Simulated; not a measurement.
Level of theory: DFT, PBE, scalar-relativistic, no spin polarisation; plane waves to 420 eV with PAW datasets, 12×12×10 k-mesh, Gaussian smearing of 0.05 eV; PAW files: the program's generated set soft_2.

The calculation on XB2, where X is one element, gave:

```json
{"Space group": "P6/mmm (No. 191)", "Conventional cell": "a = 3.296 Å, b = 3.296 Å, c = 3.858 Å, α = 90.00°, β = 90.00°, γ = 120.00°", "Volume": "12.10 Å³/atom", "Band gap": "zero (metallic)", "Density of states at the Fermi level": "0.33 states/(eV·atom)", "Bader charges": "X 1.56; B -0.78 e", "Formation energy from the elements (0 K, uncorrected)": "-0.58 eV/atom", "Bulk modulus (Birch–Murnaghan)": "165 GPa", "Pressure derivative B0′": "3.9"}
```

Sites: X on 1a, B on 2d.

Q: Which element is X?
A. Zr
B. Nb
C. Y
D. Sr

A: C. X is Y, so the compound is YB2.

The start was a prototype's sites filled with these elements; the Crystallography Open Database holds the compound in this structure.

The cell is a metal with an odd number of electrons, and spin polarisation wasn't tried.

Wall time of the runs with 3 atoms in the input, where recorded: PBE fixed-volume relaxation (7 runs), 3.8 to 5.7 s each; PBE single point, 16 s. They ran on 2 threads of Arm Neoverse V1. The times give a sense of scale, and aren't a controlled comparison. The hosts were shared with other jobs. The program was a development build.
